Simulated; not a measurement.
# Thickness series of a NiSi2/ZnS/NiSi2 junction

How fast does the current through NiSi2/ZnS/NiSi2 fall with each added layer? Both electrodes are NiSi2 fluorite(111); the barrier is ZnS wurtzite(0001) (whole bilayers). In the first transport cell, after relaxation, the nearest pair of electrode and barrier is Si–S at 2.32 Å, along the normal, at the lower face and Si–Zn at 2.48 Å, along the normal, at the upper one. All share a net of side 3.84 Å, which strains the lower electrode by +0.0 % and the barrier by -0.3 %, against typed lattice constants near PBE's. The first steps treat the bulk electrodes alone.

Calculated with an electronic-structure code; PBE DFT, plane waves, PAW files, in the first sound run; inputs show where later runs differ.

This is a report of a sequence of runs, with most program output left out.

**1. The starting structure**

Symmetry: Fm-3m, No. 225, cubic system. Conventional cell: a = 5.430 Å, b = 5.430 Å, c = 5.430 Å, α = 90.00°, β = 90.00°, γ = 90.00°. Nearest to Si lie 4 Ni at 2.35 Å. Ni has 8 Si at 2.35 Å nearest. Farther neighbours are not listed.

**2. Layer spacing of the electrode**

The electrode is held to the junction's net and relaxed along the normal; its spacing is used for the ideal lead layers.

input.yaml reads:

```yaml
crystal:
  lattice:
    - [3.84, 0.0, 0.0]
    - [-1.92, 3.3255375505, 0.0]
    - [0.0, 0.0, 9.4043325761]
  atoms:
    - { symbol: Si, position: [0.0, 0.0, 0.0] }
    - { symbol: Ni, position: [0.3333333333, 0.6666666667, 0.0833333333] }
    - { symbol: Si, position: [0.6666666667, 0.3333333333, 0.1666666667] }
    - { symbol: Si, position: [0.3333333333, 0.6666666667, 0.3333333333] }
    - { symbol: Ni, position: [0.6666666667, 0.3333333333, 0.4166666667] }
    - { symbol: Si, position: [0.0, 0.0, 0.5] }
    - { symbol: Si, position: [0.6666666667, 0.3333333333, 0.6666666667] }
    - { symbol: Ni, position: [0.0, 0.0, 0.75] }
    - { symbol: Si, position: [0.3333333333, 0.6666666667, 0.8333333333] }
kpoints:
  mp_grid: { grid: [12, 12, 3] }
scf:
  occupations: { method: fermi_dirac, width: 0.1 }
  max_iter: 150
hamiltonian:
  xc: pbe
relax:
  f_tol: 0.01
  max_steps: 40
  cell: { fix: [a, b, angles] }
```

Started as:

```console
> dft run input.yaml --threads 8 --pin off --max-ram 24576MiB --backend cpu --events-out ev --progress --plain --runs-dir out
```

Elapsed: 9.7 s, on 8 threads of Arm Neoverse V1, shared host; peak memory 0.74 GiB; 71 s of CPU time.

This run has no spin polarisation, although Ni can carry a moment.

Relaxation path:

```
step  energy less that of the first step (eV)  largest force component (eV/Å)  pressure (GPa)  volume (Å³)
   1                                   0.0000                          0.0328            1.16       120.09
   2                                  -0.0060                          0.0199            0.46       120.67
   3                                  -0.0076                          0.0018           -0.12       121.17
  4*                                  -0.0079                          0.0018           -0.12       121.17
```

Relaxation steps marked * repeat the geometry before them on a plane-wave basis chosen anew for their cell, so energy and pressure can jump there.

The run keeps the 36 symmetry operations that it works with, so distortions that break them were not tested.

```
     cell as run  before  after  change
           a (Å)   3.840  3.840  -0.0 %
           b (Å)   3.840  3.840  -0.0 %
           c (Å)   9.404  9.488  +0.9 %
volume (Å³/atom)   13.34  13.46  +0.9 %
```

This step gave:

```yaml
free_energy: -21337.2501 eV
fermi_energy: 12.85 eV
pressure: -0.1177 GPa
```

The relaxation ends with a largest force component of 0.0018 eV/Å.

**3. Relaxation**

System of this step: NiSi2/ZnS/NiSi2. The cell holds 12 atoms: 6 Si, 2 Ni, 2 S and 2 Zn. Its edges and angles: a = 3.840 Å, b = 3.840 Å, c = 30.798 Å, α = 90.0°, β = 90.0°, γ = 120.0°. Vacuum lies along c.

Tunnelling depends exponentially on distance, so the interfaces are relaxed first. A short slab in vacuum serves: only the barrier and the layers next to it are taken over, and later cells can add or drop layers in the barrier's middle. The dipole correction removes the field that unlike faces would set up across the vacuum.

input.yaml reads:

```yaml
crystal:
  lattice:
    - [3.84, 0.0, 0.0]
    - [-1.92, 3.3255375505, 0.0]
    - [0.0, 0.0, 30.7978325598]
  atoms:
    - { symbol: Si, position: [0.33333333, 0.66666667, 0.2597585393] }
    - { symbol: Si, position: [0.0, 0.0, 0.3106513663] }
    - { symbol: Ni, position: [0.33333333, 0.66666667, 0.3360977797] }
    - { symbol: Si, position: [0.66666667, 0.33333333, 0.3615441932] }
    - { symbol: S, position: [0.66666667, 0.33333333, 0.4333024897] }
    - { symbol: Zn, position: [0.0, 0.0, 0.4585491087] }
    - { symbol: S, position: [0.0, 0.0, 0.5359310223] }
    - { symbol: Zn, position: [0.66666667, 0.33333333, 0.5611776413] }
    - { symbol: Si, position: [0.66666667, 0.33333333, 0.6384558068] }
    - { symbol: Ni, position: [0.0, 0.0, 0.6639022203] }
    - { symbol: Si, position: [0.33333333, 0.66666667, 0.6893486337] }
    - { symbol: Si, position: [0.0, 0.0, 0.7402414607] }
kpoints:
  mp_grid: { grid: [8, 8, 1] }
scf:
  occupations: { method: fermi_dirac, width: 0.1 }
  max_iter: 150
hamiltonian:
  xc: pbe
efield:
  axis: 3
  dipole_correction: true
relax:
  f_tol: 0.04
  max_steps: 60
output:
  forces: true
```

Run time: 27 s. Hardware: 8 threads; peak memory 1.3 GiB.

The steps of the relaxation:

```csv
step,energy less that of the first step (eV),largest force component (eV/Å)
1,0.0000,0.6865
2,-0.1157,0.2820
3,-0.1541,0.1362
4,-0.1612,0.0810
5,-0.1602,0.1309
6,-0.1611,0.0972
7,-0.1612,0.0810
8,-0.1622,0.0231
9,-0.1622,0.0233
```

Relaxation steps 5, 6 were tried and not accepted.

Forces are held to the 6 operations that the run works with; a distortion that breaks them can't arise in this run.

The atoms that moved most (Å):

```csv
atom,dx,dy,dz,length
Si2,0.000,0.000,-0.305,0.305
Si11,0.000,0.000,0.220,0.220
Si9,0.000,0.000,0.171,0.171
Ni3,0.000,0.000,-0.169,0.169
Si1,0.000,0.000,-0.141,0.141
Ni10,0.000,0.000,0.131,0.131
Si4,0.000,0.000,-0.105,0.105
Zn8,0.000,0.000,0.075,0.075
```

Numbers from this step:

```
free energy               : -23937.7682 eV
Fermi energy              : 2.094 eV
work function, upper face : 4.940 eV
work function, lower face : 5.352 eV
dipole moment             : 0.02905 e·Å
dipole field              : 0.01337 V/Å
```

The largest force component on a free atom ends at 0.023 eV/Å. The work functions of the outer faces are 5.35 and 4.94 eV.

**4. Transmission over a wide range of energy**

This step: PBE DFT, plane waves, PAW files; ballistic transmission by layer matching between semi-infinite leads.

System of this step: NiSi2/ZnS/NiSi2. The cell holds 54 atoms: 34 Si, 16 Ni, 2 S and 2 Zn. Its edges and angles: a = 3.840 Å, b = 3.840 Å, c = 73.398 Å, α = 90.0°, β = 90.0°, γ = 120.0°. Regions: left electrode, 25 atoms (17 Si and 8 Ni); barrier, 4 atoms (2 S and 2 Zn); right electrode, 25 atoms (17 Si and 8 Ni). Vacuum lies along c.

The relaxed core is set between ideal electrode layers (this cell holds 4 atomic planes between the electrodes; where that differs from the relaxed slab, whole periods were copied in or cut out without a new relaxation), which the solver continues as semi-infinite leads. A wide energy window on a coarse mesh (12×12) shows where the Fermi level lies against the barrier's bands; the projected density of states shows how far the metals' states reach in.

input.yaml reads:

```yaml
crystal:
  lattice:
    - [3.84, 0.0, 0.0]
    - [-1.92, 3.3255375505, 0.0]
    - [0.0, 0.0, 73.3984923865]
  atoms:
    - { symbol: Si, position: [0.0, 0.0, 0.0953698063] }
    - { symbol: Si, position: [0.66666667, 0.33333333, 0.1166470453] }
    - { symbol: Ni, position: [0.0, 0.0, 0.1275534633] }
    - { symbol: Si, position: [0.33333333, 0.66666667, 0.1384598814] }
    - { symbol: Si, position: [0.0, 0.0, 0.1597371204] }
    - { symbol: Ni, position: [0.33333333, 0.66666667, 0.1706435384] }
    - { symbol: Si, position: [0.66666667, 0.33333333, 0.1815499565] }
    - { symbol: Si, position: [0.33333333, 0.66666667, 0.2028271955] }
[... 42 atom lines left out ...]
    - { symbol: Si, position: [0.0, 0.0, 0.8615401186] }
    - { symbol: Ni, position: [0.33333333, 0.66666667, 0.8724465367] }
    - { symbol: Si, position: [0.66666667, 0.33333333, 0.8833529547] }
    - { symbol: Si, position: [0.33333333, 0.66666667, 0.9046301937] }
kpoints:
  mp_grid: { grid: [8, 8, 1] }
scf:
  occupations: { method: fermi_dirac, width: 0.1 }
  max_iter: 150
hamiltonian:
  xc: pbe
output:
  transmission:
    kmesh: [12, 12]
    e_range: [-4, 2]
    de: 0.1
    leads: [[10, 13], [40, 43]]
  dos: { projected: true, e_range: [-6, 5], de: 0.05 }
  write_potential: true
  write_density: true
  volumetric_format: npy
  elf: true
```

Wall time 3.7 min (8 threads); peak memory 9.9 GiB; 27 min of CPU time.

Numbers from this step:

* free energy: -123512.0258 eV
* Fermi energy: 8.780 eV
* level to which the leads are filled: 0 eV from the Fermi level
* transmission at the Fermi level (a spin, zone mean): 0.02492
* channels of the lower lead: 1.160
* channels of the upper lead: 1.160
* potential step in the lower lead: 9.6 meV
* potential step in the upper lead: 10.1 meV

One spin. Transmission, zone mean against energy, zero at the Fermi level:

```
energy (eV)  transmission, zone mean
      -4.00                    0.120
      -3.70                   0.0993
      -3.50                    0.294
      -3.40                    0.164
      -3.10                    0.165
      -2.90                    0.263
      -2.70                    0.233
      -2.60                    0.143
      -2.50                    0.210
      -2.30                    0.117
      -2.00                    0.121
      -1.70                    0.118
      -1.40                    0.210
      -1.10                   0.0512
      -0.90                   0.0337
      -0.60                   0.0287
      -0.30                   0.0115
       0.00                   0.0249
       0.30                   0.0335
       0.60                   0.0486
       0.90                   0.0339
       1.10                   0.0660
       1.40                    0.129
       1.70                   0.0507
       2.00                   0.0533
```

One spin. Table of open channels, zone mean by energy, zero at the Fermi level:

```csv
energy (eV),lower lead,upper lead
-4.00,1.52,1.52
-3.70,1.06,1.06
-3.40,1.66,1.66
-3.10,1.57,1.49
-2.90,1.34,1.34
-2.60,1.67,1.67
-2.30,1.80,1.80
-2.00,1.88,1.80
-1.70,1.84,1.84
-1.40,1.49,1.49
-1.10,1.19,1.15
-0.90,1.02,1.02
-0.60,0.854,0.854
-0.30,0.701,0.701
0.00,1.16,1.16
0.30,1.41,1.41
0.60,1.63,1.63
0.90,1.92,1.92
1.10,2.13,2.13
1.40,1.55,1.55
1.70,0.688,0.688
2.00,1.33,1.41
```

Transmission over k1 and k2. At 0.0000 eV from the Fermi level; zeros and values more than six decades under the largest are shown at that floor.

log10 of the mean of each cell; the least values stand at a floor. Values, 12 rows by 12 columns:
```
-2.9 -3.7 -1.2 -6.8 -6.8 -1.2 -3.7 -2.9 -3.9 -6.8 -6.8 -3.9
-5.0 -1.2 -1.5 -1.9 -3.4 -1.9 -1.5 -1.2 -5.0 -6.8 -6.8 -6.8
-6.8 -6.8 -1.9 -1.3 -1.7 -1.7 -1.3 -1.9 -6.8 -6.8 -6.8 -6.8
-5.0 -6.8 -3.4 -1.7 -0.8 -2.5 -0.8 -1.7 -3.4 -6.8 -5.0 -3.9
-2.9 -1.2 -1.9 -1.7 -2.5 -0.9 -0.9 -2.5 -1.7 -1.9 -1.2 -2.9
-2.6 -3.7 -1.5 -1.3 -0.8 -0.9 -4.3 -0.9 -0.8 -1.3 -1.5 -3.7
-2.9 -2.9 -1.2 -1.9 -1.7 -2.5 -0.9 -0.9 -2.5 -1.7 -1.9 -1.2
-5.0 -3.9 -5.0 -6.8 -3.4 -1.7 -0.8 -2.5 -0.8 -1.7 -3.4 -6.8
-6.8 -6.8 -6.8 -6.8 -6.8 -1.9 -1.3 -1.7 -1.7 -1.3 -1.9 -6.8
-5.0 -6.8 -6.8 -6.8 -5.0 -1.2 -1.5 -1.9 -3.4 -1.9 -1.5 -1.2
-2.9 -3.9 -6.8 -6.8 -3.9 -2.9 -3.7 -1.2 -6.8 -6.8 -1.2 -3.7
-2.6 -2.9 -5.0 -6.8 -5.0 -2.9 -2.6 -2.9 -5.0 -6.8 -5.0 -2.9
```
Columns: k1 (b1) from -0.5 to 0.417; rows upwards: k2 (b2) from -0.5 to 0.417.

Open channels of the lower lead over k1 and k2. At 0.0000 eV from the Fermi level.

Ten even steps from '0' (0.00) to '9' (3.00):
```
333003333003
333636333000
006966960000
303693963033
336636636633
333996669933
333663663663
333036939630
000006966960
300033363633
330033330033
333033333033
```
Columns: k1 (b1) from -0.5 to 0.417; rows upwards: k2 (b2) from -0.5 to 0.417.

Projected DOS an atom over height of the atomic layer and energy from the Fermi level. Layers: Si Si Ni Si Si Ni Si Si Ni Si Si Ni Si Si Ni Si Si Ni Si Si Ni Si Si Ni Si S Zn S Zn Si Ni Si Si Ni Si Si Ni Si Si Ni Si Si Ni Si Si Ni Si Si Ni Si Si Ni Si Si; projections on atoms miss part of the total, and the computed bands can run out at the top of the range; a column is the mean of 4 neighbouring layers, the last of those left over.

Values in states/eV, 22 rows by 14 columns, each cell a mean:
```
0.16 0.13 0.11 0.14 0.14 0.13 0.10 0.14 0.12 0.11 0.14 0.14 0.09 0.18
0.31 0.27 0.25 0.29 0.28 0.28 0.22 0.30 0.29 0.26 0.29 0.30 0.23 0.42
0.38 0.37 0.32 0.35 0.34 0.30 0.25 0.36 0.34 0.30 0.36 0.36 0.28 0.50
0.42 0.41 0.31 0.39 0.40 0.39 0.39 0.44 0.41 0.34 0.38 0.38 0.34 0.59
0.47 0.47 0.38 0.42 0.45 0.40 0.39 0.41 0.44 0.37 0.42 0.42 0.40 0.55
0.41 0.47 0.49 0.54 0.49 0.34 0.34 0.32 0.45 0.51 0.56 0.49 0.40 0.46
0.47 0.31 0.24 0.25 0.24 0.30 0.24 0.19 0.22 0.19 0.23 0.29 0.31 0.56
0.48 0.38 0.34 0.37 0.42 0.35 0.18 0.29 0.45 0.37 0.37 0.38 0.38 0.55
0.33 0.40 0.40 0.45 0.43 0.35 0.13 0.21 0.41 0.41 0.45 0.43 0.36 0.34
0.37 0.32 0.33 0.31 0.31 0.22 0.09 0.23 0.33 0.32 0.30 0.32 0.32 0.41
0.27 0.18 0.23 0.22 0.19 0.17 0.11 0.33 0.24 0.24 0.23 0.21 0.19 0.33
0.29 0.18 0.18 0.19 0.23 0.42 0.26 0.26 0.19 0.18 0.19 0.18 0.20 0.35
0.63 0.39 0.32 0.30 0.30 0.44 0.21 0.60 0.32 0.31 0.30 0.33 0.43 0.80
0.77 0.46 0.55 0.50 0.48 0.78 0.34 0.70 0.45 0.56 0.50 0.47 0.68 0.74
0.69 0.59 0.88 0.62 0.61 1.42 0.54 1.11 0.55 0.85 0.63 0.63 0.83 0.49
0.92 0.78 1.27 0.76 0.78 2.25 0.78 1.36 0.92 1.25 0.75 0.76 1.37 0.38
1.46 1.54 2.90 1.56 1.55 1.89 0.89 0.87 1.49 2.89 1.54 1.55 2.73 0.34
0.78 0.76 1.18 0.74 0.73 0.90 0.74 0.51 0.70 1.23 0.75 0.73 1.24 0.36
0.73 0.69 0.97 0.71 0.75 1.18 0.59 0.67 0.83 0.97 0.71 0.73 1.02 0.36
0.68 1.09 1.37 1.06 1.05 0.88 0.53 0.51 1.04 1.35 1.07 1.06 1.22 0.31
0.37 0.58 0.66 0.59 0.58 0.43 0.42 0.32 0.51 0.67 0.58 0.59 0.57 0.24
0.27 0.35 0.34 0.36 0.33 0.29 0.46 0.27 0.35 0.36 0.36 0.35 0.35 0.23
```
Columns: height of the atomic layer (Å) from 8.77 to 65.6 (not evenly spaced); rows upwards: energy from the Fermi level (eV) from -6 to 5.

Electrostatic potential energy in the ca plane at fractional y = 0.000, with atoms of Si and Ni and Zn and S within 0.2 Å of it. With pseudopotentials it is smooth inside the atoms' cores, unlike the true potential.

Ten even steps from '0' (-49 eV) to '9' (12 eV), each cell a mean:
```
87200278510158999999963235884333799999840016
98644799754589999999985457997546999999974368
99988999988899999999998889999889999999998899
99999999999999999999999999999999999999999999
98899889999998889999999999999999999999889988
98899889999998899999999999999999999999999998
99999999999999999999999999999999999999999999
99877899876789999999997678998778999999987789
88411488621379999999974346885335899999951137
87100178400058999999862124873443799999830006
```
Columns run along c (16.0 Å, from fractional 0.37 to 0.59 of the cell; values clipped at the 3rd and 97th percentile), rows up along a (3.8 Å). Atoms in or near the plane, at fractional coordinates: Ni at (0.39, 0.00), Si at (0.42, 0.00), Zn at (0.48, 0.00), S at (0.52, 0.00), Ni at (0.57, 0.00).

Valence density in the ca plane at fractional y = 0.000, with atoms of Si and Ni and Zn and S within 0.2 Å of it. It is the smooth field of the valence electrons, not physical close to the nuclei.

Values in e/Å³, 6 rows by 16 columns, each cell a mean:
```
 1 12  1  0  0  0  0  0  7  1  1  1  0  0  6  6
 0  1  0  0  0  0  0  0  0  0  0  0  0  0  0  0
 0  0  0  0  0  0  0  0  0  0  0  0  0  0  0  0
 0  0  0  0  0  0  0  0  0  0  0  0  0  0  0  0
 0  1  0  0  0  0  0  0  1  0  1  1  0  0  1  1
 1 21  1  0  0  0  0  0 14  1  1  1  0  0 12 11
```
Columns run along c (16.0 Å, from fractional 0.37 to 0.59 of the cell), rows up along a (3.8 Å). Atoms in or near the plane, at fractional coordinates: Ni at (0.39, 0.00), Si at (0.42, 0.00), Zn at (0.48, 0.00), S at (0.52, 0.00), Ni at (0.57, 0.00).

ELF in the ca plane at fractional y = 0.000, with atoms of Si and Ni and Zn and S within 0.2 Å of it. It is the smooth field of the valence electrons, not physical close to the nuclei.

Ten even steps from '0' (0.00) to '9' (0.85), each cell a mean:
```
62355337733354200000110001499338951012235532
63222236766775321001221112389999841013222222
54433455567765553112443211257897521124543334
45666654444445785224776421013443212245666666
35677643333335897325788620000111122355667775
45666654333335886325787520001222112355667776
55555554556555664213665321135775321235565555
54222245677875432001322122379999731023432223
62244236744565210001111001499779951012223432
62366337735243100000110001498116851012136742
```
Columns run along c (16.0 Å, from fractional 0.37 to 0.59 of the cell), rows up along a (3.8 Å). Atoms in or near the plane, at fractional coordinates: Ni at (0.39, 0.00), Si at (0.42, 0.00), Zn at (0.48, 0.00), S at (0.52, 0.00), Ni at (0.57, 0.00).

At the Fermi level the transmission is 0.025, as a zone mean for one spin on this coarse mesh. At the Fermi level the layers of this cell's barrier hold from 0.011 to 0.070 states an eV and atom. In the worse lead the potential repeats within 10 meV, which the program lets pass.

**5. Conductance, 54 atoms**

The conductance needs T(E) within ten thermal energies of the Fermi level, on steps under 1.5 kT, and a finer mesh (24×24), since the current can rest on few wavevectors.

input.yaml: that of step 4 with these lines changed.

```diff
@@ -69,10 +69,5 @@
   transmission:
-    kmesh: [12, 12]
-    e_range: [-4, 2]
-    de: 0.1
+    kmesh: [24, 24]
+    e_range: [-0.26, 0.27]
+    de: 0.0375
     leads: [[10, 13], [40, 43]]
-  dos: { projected: true, e_range: [-6, 5], de: 0.05 }
-  write_potential: true
-  write_density: true
-  volumetric_format: npy
-  elf: true
```

The job ended after 3.9 min (8 threads; peak memory 9.4 GiB).

This step gave:

One spin. Transmission, zone mean against energy, zero at the Fermi level:

```
energy (eV)  transmission, zone mean
     -0.260                   0.0147
     -0.223                   0.0179
     -0.185                   0.0185
     -0.147                   0.0232
     -0.110                   0.0276
     -0.072                   0.0268
     -0.035                   0.0220
      0.003                   0.0235
      0.040                   0.0262
      0.077                   0.0264
      0.115                   0.0312
      0.152                   0.0334
      0.190                   0.0352
      0.228                   0.0437
      0.265                   0.0407
```

One spin. Open channels, zone mean against energy, zero at the Fermi level:

```
energy (eV)  lower lead  upper lead
     -0.260       0.821       0.842
     -0.223       0.852       0.852
     -0.185       0.915       0.915
     -0.147       0.925       0.967
     -0.110        1.01        1.01
     -0.072        1.03        1.01
     -0.035        1.03        1.01
      0.003        1.06        1.06
      0.040        1.06        1.06
      0.077        1.08        1.08
      0.115        1.13        1.15
      0.152        1.15        1.15
      0.190        1.19        1.19
      0.228        1.26        1.26
      0.265        1.28        1.28
```

Transmission over k1 and k2. At 0.0025 eV from the Fermi level.

Ten even steps from '0' (0.000) to '9' (0.186):
```
000000000000000000000000
000030000030000000000000
000910000001900000000000
003110000000113000000000
000001100001100000000000
000001211011210000000000
000000146006410000000000
000000169505961000000000
000000005677650000000000
003000100778770010003000
000101165780087561101000
000911249670007694211900
000010116578008756110100
000030001007787700100030
000000000005677650000000
000000000016950596100000
000000000001460064100000
000000000001211011210000
000000000000110000110000
000000000031100000001130
000000000000910000001900
000000000000003000003000
000000000000000000000000
000000000000000000000000
```
Columns: k1 (b1) from -0.5 to 0.458; rows upwards: k2 (b2) from -0.5 to 0.458.

G = 1.5e13 S/m² (1/G = 0.0679 Ω µm²). The largest error estimate is 26 %, from the leads' potential steps. In the worse lead the potential repeats within 10 meV, which the program lets pass, though it still puts 26 % of error on the junction's conductance through them. By hand, Landauer's formula with T at one energy: G = (e²/h) ΣT / A = 3.874e-5 S × 0.0470 / 12.77 Å² = 1.4e13 S/m², with T summed over both spins. The printed value averages T over the Fermi window and is 1.0 times this.

(Part 1 of 2 ends here.)

[Logs are printed without paths, hosts, clocks, repeated set-up lines and the standing remarks that a program may print on its own settings, such as how far it seeks lower states.]

[Hosts, paths, dates, database ids (printed as entryN), source tags and the programs' standing remarks are cut or masked in the printed files.]
